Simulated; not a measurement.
An input:

```yaml
crystal:
  lattice:
    - [2.4781031213, 0.0, 0.0]
    - [-1.2390515606, 2.1461002563, 0.0]
    - [0.0, 0.0, 3.9926968883]
  atoms:
    - { symbol: Co, position: [0.3333333333, 0.6666666667, 0.25] }
    - { symbol: Co, position: [0.6666666667, 0.3333333333, 0.75] }
hamiltonian:
  xc: rpbe
  pseudopotentials:
    kind: paw_fr
    paw:
      Co: "pseudopotentials/Co.paw"
basis:
  ecutwfc: 420
  fft_grid_basis: typed
kpoints:
  mp_grid: { grid: [14, 14, 8], shift: [0, 0, 0] }
magnetization:
  noncollinear: true
  spin_orbit: true
scf:
  occupations: { method: fermi_dirac, width: 0.1 }
```

and its output:

```
Engine: dft, x86_64-unknown-linux-gnu
Pseudopotentials: kind: paw_fr
Pseudopotential: Co, paw_fr, valence charge 17, recommended cutoff 420 eV (normal) 
Functional definition: RPBE
  parameter kappa = 0.804
  parameter beta = 0.06672455060314922
  exchange = rpbe_x(kappa = kappa, mu = beta*pi^2/3)
  correlation = pbe_c(beta = beta)
non-collinear run that drives no moment, with spin-orbit: no starting moment large enough to seed its density (crystal.atoms[].spin), no starting occupations that ask for one, no magnetisation constraint and no magnetic field, so the semilocal B_xc is pinned to zero
Crystal: 2 atoms, lattice volume = 21.234 Å³
Basis set: ecut = 420 eV, 391 PW (Γ)
Bands: 42, of which v1, the nominal top of the filled ones, is band 34 counted from 1 (33 counted from 0)
Symmetry: 24 space group operations + 24 with time reversal
Magnetic group: BNS 194.264 (UNI 1494), of the structure as read, at distance tolerance 2.8e-5 Å
k-points: 120 of 1568
Projection manifold: j_resolved (fully-relativistic pseudo-atomic orbitals)
Non-local potential: Co, projectors of the file, l = 0: 3, l = 1: 4, l = 2: 6, l = 3: 2
PAW form: soft (Blöchl's): semilocal exchange-correlation on the pseudo side does not see the compensation charge
PAW frozen core: Co, regenerated for the run's functional, and the local potential with it (the file was generated under x = pbe(κ = 0.804, μ = 0.2195149727645171), c = pbe(β = 0.06672455060314922))
PAW one-centre angular grid: Co, 590 points (default); XC on 64 Gauss nodes
Initial density: superposition of atomic densities (chi_scale 0.1, normalization cell)
Initial wavefunctions: pseudopotential atomic-orbital guess
Functional: x = rpbe, c = pbe(β = 0.06672455060314922)
SCF iter   1: F=—  HF=-10262.246922 eV  |F-HF|=—  |Δ(HF+E_count)|=         —  Δρ=5.46e-2  dr2=3.31e-1  dr2_m=0.00e0 (ungated)  ethr=3.10e-3  |M|=0.00e0 ∫|m|=0.00e0 μB  |m|>n=0.0e0 m-floor=0.0e0 τ_xc=0.0e0  β_m=0.30  ⟨swp⟩=8.0  Hψ=12404  notcnv=0  defer=4
SCF iter   2: F=—  HF=-10262.180414 eV  |F-HF|=—  |Δ(HF+E_count)|=   6.65e-2  Δρ=2.02e-2  dr2=5.10e-2  dr2_m=0.00e0 (ungated)  ethr=9.73e-4  |M|=0.00e0 ∫|m|=0.00e0 μB  |m|>n=0.0e0 m-floor=0.0e0 τ_xc=0.0e0  β_m=0.40  ⟨swp⟩=2.0  Hψ=3253  notcnv=0  defer=32
SCF iter   3: F=—  HF=-10262.156277 eV  |F-HF|=—  |Δ(HF+E_count)|=   2.41e-2  Δρ=5.22e-3  dr2=3.78e-3  dr2_m=0.00e0 (ungated)  ethr=1.50e-4  |M|=0.00e0 ∫|m|=0.00e0 μB  |m|>n=0.0e0 m-floor=0.0e0 τ_xc=0.0e0  β_m=0.54  ⟨swp⟩=2.1  Hψ=3550  notcnv=0  defer=32
SCF iter   4: F=—  HF=-10262.157689 eV  |F-HF|=—  |Δ(HF+E_count)|=   1.41e-3  Δρ=5.42e-3  dr2=3.10e-3  dr2_m=0.00e0 (ungated)  ethr=1.11e-5  |M|=0.00e0 ∫|m|=0.00e0 μB  |m|>n=0.0e0 m-floor=0.0e0 τ_xc=0.0e0  β_m=0.77  ⟨swp⟩=2.0  Hψ=4860  notcnv=0  defer=32
SCF iter   5: F=—  HF=-10262.158602 eV  |F-HF|=—  |Δ(HF+E_count)|=   9.13e-4  Δρ=1.36e-3  dr2=1.43e-4  dr2_m=0.00e0 (ungated)  ethr=9.12e-6  |M|=0.00e0 ∫|m|=0.00e0 μB  |m|>n=0.0e0 m-floor=0.0e0 τ_xc=0.0e0  β_m=0.69  ⟨swp⟩=2.0  Hψ=3549  notcnv=0  defer=32
SCF iter   6: F=—  HF=-10262.158570 eV  |F-HF|=—  |Δ(HF+E_count)|=   3.29e-5  Δρ=5.67e-4  dr2=2.91e-5  dr2_m=0.00e0 (ungated)  ethr=4.20e-7  |M|=0.00e0 ∫|m|=0.00e0 μB  |m|>n=0.0e0 m-floor=0.0e0 τ_xc=0.0e0  β_m=0.61  ⟨swp⟩=2.3  Hψ=4380  notcnv=0  defer=32
SCF iter   7: F=—  HF=-10262.158570 eV  |F-HF|=—  |Δ(HF+E_count)|=   3.04e-8  Δρ=4.94e-5  dr2=1.46e-7  dr2_m=0.00e0 (ungated)  ethr=8.55e-8  |M|=0.00e0 ∫|m|=0.00e0 μB  |m|>n=0.0e0 m-floor=0.0e0 τ_xc=0.0e0  β_m=0.75  ⟨swp⟩=2.4  Hψ=3404  notcnv=0  defer=32
SCF iter   8: F=-10262.158570 eV  HF=-10262.158570 eV  |F-HF|=5.81e-9  |Δ(HF+E_count)|=   2.83e-9  Δρ=7.90e-6  dr2=7.70e-9  dr2_m=0.00e0 (ungated)  ethr=2.94e-10  |M|=0.00e0 ∫|m|=0.00e0 μB  |m|>n=0.0e0 m-floor=0.0e0 τ_xc=0.0e0  ⟨swp⟩=2.8  Hψ=5300  notcnv=0
SCF 1 converged in 8 iterations: F = -10262.158570 eV  dr2 = 7.70e-9
SCF converged after 8 iterations
Magnetization: |M| = 0.0000 μB,  M = (+0.0000, +0.0000, +0.0000) μB
Absolute magnetization: 0.0000 μB (∫|m|)
  site 0: m = (+0.0000, +0.0000, +0.0000) μB, |m| = 0.0000 μB  (R = 1.01 Å)
  site 1: m = (+0.0000, +0.0000, +0.0000) μB, |m| = 0.0000 μB  (R = 1.01 Å)
Free energy (F): -10262.158570 eV
Harris-Foulkes:  -10262.158570 eV  (|F-HF|=5.81e-9)
Internal energy: -10261.973897 eV  (E = F + TS)
E sigma→0 (E₀):  -10262.066233 eV
Entropy (-TS):   -0.184672 eV (-92.336 meV/atom)
Fermi energy:    19.254988 eV
--- Per-component energies (eV) ---
  E_band       = -470.226874
  E_kinetic    = 909.070352
  E_local      = -5599.949887  (includes V_loc(G=0)·N_el)
  E_nonlocal   = 904.096240
  E_hartree    = 2350.780480
  E_xc         = -318.983854
  E_vxc        = -411.084398  (∫ρ·V_xc dr)
  E_paw        = -3038.540313  (= ΣΔE_a)
  E_vpaw       = -973.928462  (= ΣTr[D̂ρ^β])
  E_aug_tail   = 0.000184  (compensation charges beyond the density's cutoff)
  E_ewald      = -5468.354330
  E_core_change = -0.092770  (= ΣΔE_core)
  E_smearing   = -0.184672  (= −TS)
  E_closure    = 0.000000  (closes the sum)
  Σ components = -10262.158570   (vs F -10262.158570, Δ=0.00e0)
```

Run time: a run of the calculation behind this (2 atoms in its input) took 5.9 s (wall time) on 4 threads (processor not recorded). The program was a development build.
